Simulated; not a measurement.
## LuSb in the antiNiAs structure

Level of theory: DFT, PBE, scalar-relativistic, no spin polarisation; plane waves to 420 eV with PAW datasets, 8×8×6 k-mesh, Gaussian smearing of 0.05 eV; PAW files: the program's generated set soft_2.

```cif
data_structure
_symmetry_space_group_name_H-M 'P6_3/mmc'
_symmetry_Int_Tables_number 194
_cell_length_a 4.3102
_cell_length_b 4.3102
_cell_length_c 7.0441
_cell_angle_alpha 90.000
_cell_angle_beta 90.000
_cell_angle_gamma 120.000
_cell_volume 113.33
loop_
_atom_site_label
_atom_site_type_symbol
_atom_site_symmetry_multiplicity
_atom_site_Wyckoff_symbol
_atom_site_fract_x
_atom_site_fract_y
_atom_site_fract_z
_atom_site_occupancy
Lu1 Lu 2 c 0.33333 0.66667 0.25000 1
Sb1 Sb 2 a 0.00000 0.00000 0.00000 1
```

This is a trial structure: such lanthanide and actinide compounds mostly take the rock-salt structure.

Q: Which orbitals carry the states at the Fermi level, and how many states are there?

A: Within 0.1 eV of it: Lu 5d 63 %, Sb 5p 32 % (shares among the projected shells; no valence p shell of Lu is among them). Semilocal functionals place a filled 4f shell too near the Fermi level, by some eV. The Fermi level sits on a steep edge: the density of states is 0.4, 0.8 and 3.0 states/eV per cell at −0.1, 0 and +0.1 eV.

Density of states (tetrahedra, averaged over 0.4 eV; states/eV per cell of 4 atoms; energy in eV from the Fermi level):

| E (eV) | DOS |
| --- | --- |
| -5.65 | 68.1 |
| -5.25 | 0.6 |
| -4.85 | 1.7 |
| -4.45 | 2.1 |
| -4.05 | 3.2 |
| -3.65 | 1.9 |
| -3.25 | 2.4 |
| -2.85 | 3.3 |
| -2.45 | 3.6 |
| -2.05 | 5.1 |
| -1.65 | 2.3 |
| -1.25 | 1.1 |
| -0.85 | 1.2 |
| -0.45 | 1.1 |
| -0.05 | 1.2 |
| 0.35 | 3.0 |
| 0.75 | 1.5 |
| 1.15 | 2.8 |
| 1.55 | 3.8 |
| 1.95 | 5.9 |
| 2.35 | 5.1 |
| 2.75 | 6.0 |
| 3.15 | 3.7 |
| 3.55 | 6.6 |
| 3.95 | 4.8 |
| 4.35 | 5.0 |
| 4.75 | 2.3 |
| 5.15 | 4.2 |

Formal charges Lu³⁺, Sb³⁻ balance and leave closed shells on every ion, yet the run finds no gap: the anions' valence bands overlap the cations' empty bands by 0.5 eV on the mesh. A better functional would shrink the overlap, but with one this large it would likely leave a semimetal or metal.

Spin–orbit coupling, which matters for such heavy elements, is left out.

The PBE single point behind this (4 atoms in its input) took 28 s (wall time) on 2 threads of Intel Xeon 6975P-C (Granite Rapids), with a peak memory of 0.78 GiB. Launch command: `dft run input.yaml --threads 2 --pin off --max-ram 2662MiB --backend cpu --events-out ev --progress --plain --runs-dir out`. The host was shared, and the program was a development build.
